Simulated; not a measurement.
Computed with DFT PBE, scalar-relativistic, plane waves, PAW. All cells share a 420 eV cutoff and Γ-centred k meshes spaced at most about 0.3 Å⁻¹ (about 0.25 or finer for metals, 2π included). No spin polarisation in the final relaxations.

Temperature and zero-point effects are left out. All come from trial cells, and lower structures may exist.

Question: These unrelaxed guesses for Ca₃As are each relaxed within their symmetry. Order them by the energy at which they end, lowest first.
A.

```
CELL_PARAMETERS angstrom
6.09901 0.00000 0.00000
-3.04951 5.28190 0.00000
0.00000 0.00000 5.50983
ATOMIC_POSITIONS crystal
Ca 0.31150 0.31150 0.25000
Ca 0.00000 0.31150 0.75000
Ca 0.68850 0.00000 0.25000
Ca 0.68850 0.68850 0.75000
Ca 0.00000 0.68850 0.25000
Ca 0.31150 0.00000 0.75000
As 0.00000 0.00000 0.00000
As 0.00000 0.00000 0.50000
```

B.

```
CELL_PARAMETERS angstrom
2.79586 1.61419 3.39996
-2.79586 1.61419 3.39996
0.00000 -3.22839 3.39996
ATOMIC_POSITIONS crystal
Ca 0.50000 0.50000 0.00000
Ca 0.00000 0.50000 0.50000
Ca 0.50000 0.00000 0.50000
As 0.00000 0.00000 0.00000
```

C.

```
CELL_PARAMETERS angstrom
0.00000 3.78026 3.78026
3.78026 0.00000 3.78026
3.78026 3.78026 0.00000
ATOMIC_POSITIONS crystal
Ca 0.25000 0.25000 0.25000
Ca 0.75000 0.75000 0.75000
Ca 0.50000 0.50000 0.50000
As 0.00000 0.00000 0.00000
```

D.

```
CELL_PARAMETERS angstrom
6.01519 0.00000 0.00000
0.00000 6.01519 0.00000
0.00000 0.00000 6.01519
ATOMIC_POSITIONS crystal
Ca 0.25000 0.00000 0.50000
Ca 0.50000 0.75000 0.00000
Ca 0.75000 0.00000 0.50000
Ca 0.50000 0.25000 0.00000
Ca 0.00000 0.50000 0.75000
Ca 0.00000 0.50000 0.25000
As 0.00000 0.00000 0.00000
As 0.50000 0.50000 0.50000
```

Answer: A (ends in P6_3/mcm, 0 meV/atom), B (ends in Pm-3m, Cu3Au (L1_2) type, 94 meV/atom), D (ends in Pm-3n, A15 type, 291 meV/atom), C (ends in Fm-3m, BiF3 (D0_3) type, 0.34 eV/atom).

In Pm-3m, Fm-3m an odd number of electrons in the primitive cell allows no gap without spin; a larger cell or a magnetic state could open one. A magnetic state wasn't ruled out in cells without spin, among them Pm-3m, Pm-3n, Fm-3m. Cells relaxed within their symmetry can be saddle points. Some structure types and database cells were kept out of the candidates from the start, so a known form may be missing.

Run times: 4 of the runs behind this (PBE cell relaxation; inputs of 4 to 8 atoms) took 18 s to 4.4 min of wall time each, on one thread of Arm Neoverse V1. Launch command: `dft run input.yaml --threads 1 --pin off --max-ram 2560MiB --backend cpu --events-out ev --progress --plain --runs-dir out`. The hosts were shared, so the times are rough. The program was a development build.
